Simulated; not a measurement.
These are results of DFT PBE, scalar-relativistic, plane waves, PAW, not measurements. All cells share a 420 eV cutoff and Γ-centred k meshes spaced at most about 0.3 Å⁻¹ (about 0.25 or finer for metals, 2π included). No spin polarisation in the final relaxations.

All energies are static (0 K, no zero-point motion).

Compare these two cells of Ta3SiC2, each relaxed at this level.

1.

```
Ta Si C
1.0
     2.24599   -7.17850    0.00000
     2.24599    7.17850    0.00000
     0.00000    0.00000    2.99701
Ta Si C
3 1 2
Direct
  0.18188 0.81812 0.00000
  0.81812 0.18188 0.00000
  0.00000 0.00000 0.50000
  0.50000 0.50000 0.00000
  0.00000 0.50000 0.50000
  0.50000 0.00000 0.50000
```

2.

```
Ta Si C
1.0
     3.11658    0.00000    0.00000
    -1.55829    2.69904    0.00000
     0.00000    0.00000    9.37920
Ta Si C
3 1 2
Cartesian
  0.0000 0.0000 4.6896
  1.5583 0.8997 7.2295
  0.0000 1.7994 2.1497
  0.0000 0.0000 0.0000
  1.5583 0.8997 3.3687
  0.0000 1.7994 6.0105
```

Task: Which form is favoured at zero pressure, and by what margin per atom?

Result: Cell 2 is lower, by 0.70 eV/atom. Cell 1 has space group Cmmm (No. 65), 16.1 Å³/atom and no gap on its mesh; cell 2 has space group P-3m1 (No. 164), 13.1 Å³/atom and no gap. Counting C or Si atoms around Ta (for each partner element, those within 1.25 times its shortest distance or 1.15 times the sum of covalent radii, where it is the nearest in units of that sum or under 1.3; a plus sign parts groups by distance over the sum of covalent radii; a slash parts the counts of unlike sites), cell 1 has Ta 4/4+2 and cell 2 has Ta 6. The denser one is the lower, and pressure would at first widen the difference. In cell 1, Ta on a site of symmetry m2m is surrounded by 4 C at 2.11 Å, 6 Ta at 2.98–3.01 Å and 2 Si at 3.44 Å; Si is surrounded by 4 Ta at 2.70 Å, 2 Si at 3.00 Å and 4 Ta at 3.44 Å; around C lie 4 Ta at 2.11 Å and 2 C at 2.25 Å; 1 more site not described. In cell 2, around Ta on a site of symmetry -3m lie 6 C at 2.23 Å and 12 Ta at 3.11–3.12 Å; Si is surrounded by 6 Ta at 2.80 Å and 6 Si at 3.12 Å; C has 6 Ta at 2.17–2.23 Å; 1 more site not described. Both come from invented guesses.

Spin–orbit coupling, which can matter for Ta, is left out. A magnetic state wasn't ruled out in cells without spin, among them Cmmm, P-3m1. Cells relaxed within their symmetry can be saddle points.

Timing: of two of the runs behind this (PBE cell relaxation; inputs of 6 atoms), the shorter needed 49 s of wall time and the longer 3.1 min, on one thread of Arm Neoverse V2. Launch command: `dft run input.yaml --threads 1 --pin off --max-ram 2560MiB --backend cpu --events-out ev --progress --plain --runs-dir out`. The hosts were shared, and the program was a development build.
